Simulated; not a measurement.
The calculation used DFT PBE, scalar-relativistic, plane waves, PAW. All cells share a 420 eV cutoff and Γ-centred k meshes spaced at most about 0.3 Å⁻¹ (about 0.25 or finer for metals, 2π included). No spin polarisation.

Each guess is relaxed in cell and atoms at zero pressure, on a coarse mesh first where it starts far from rest and then on a converged one. The steps can't lower the symmetry of the start, but it can rise. Energies are static (0 K, no zero-point motion).

Two unrelaxed guesses for Hf3Si2F:

Guess 1.

```
Hf Si F
1.0
     5.75815    0.00000    0.00000
    -2.87908    4.98671    0.00000
     0.00000    0.00000    3.29862
Hf Si F
3 2 1
Cartesian
  2.8791 0.0000 1.6493
  1.4395 2.4934 1.6493
  -1.4395 2.4934 1.6493
  0.0000 3.3245 0.0000
  2.8791 1.6622 0.0000
  0.0000 0.0000 0.0000
```

Guess 2.

```
Hf Si F
1.0
     4.09471    0.00000    0.00000
    -2.04736    3.54612    0.00000
     0.00000    0.00000    8.92012
Hf Si F
3 2 1
Cartesian
  2.0474 1.1820 4.4601
  0.0000 0.0000 0.0000
  0.0000 0.0000 4.4601
  0.0000 2.3641 2.2449
  0.0000 2.3641 6.6752
  2.0474 1.1820 0.0000
```

Task: Where do they end, and which end is lower?

Result: Guess 2 ends lower, by 0.30 eV/atom. Guess 1: P6/mmm at 15.8 Å³/atom → P6/mmm at 23.0 Å³/atom; Guess 2: P-6m2 at 21.6 Å³/atom → P-6m2 at 17.2 Å³/atom. The shortest distance is 2.65 Å (Hf–Si) in the end of guess 1 and 2.55 Å (Si–Si) in the end of guess 2. End of guess 1. Conventional cell: a = 6.548 Å, c = 3.710 Å. Hf has 4 Si at 2.65 Å, 4 Hf at 3.27 Å, 2 Hf at 3.71 Å and 4 F at 3.76 Å; Si is surrounded by 6 Hf at 2.65 Å, 5 Si at 3.71–3.78 Å and 3 F at 3.78 Å; F is surrounded by 2 F at 3.71 Å, 12 Hf at 3.76 Å and 6 Si at 3.78 Å (long contacts). End of guess 2. Conventional cell: a = 4.541 Å, c = 5.790 Å. Hf on its first site is surrounded by 3 Hf at 2.62 Å, 2 F at 2.90 Å and 6 Si at 2.92 Å; around Si lie 1 Si at 2.55 Å, 9 Hf at 2.92–3.08 Å, 3 F at 3.08 Å and 1 Si at 3.24 Å; F is surrounded by 3 Hf at 2.62 Å, 2 Hf at 2.90 Å and 6 Si at 3.08 Å; 2 more sites not described.

Ends held by symmetry can be saddle points. Spin–orbit coupling, which can matter for Hf, is left out. A magnetic state wasn't ruled out in cells without spin, among them P-6m2, P6/mmm.
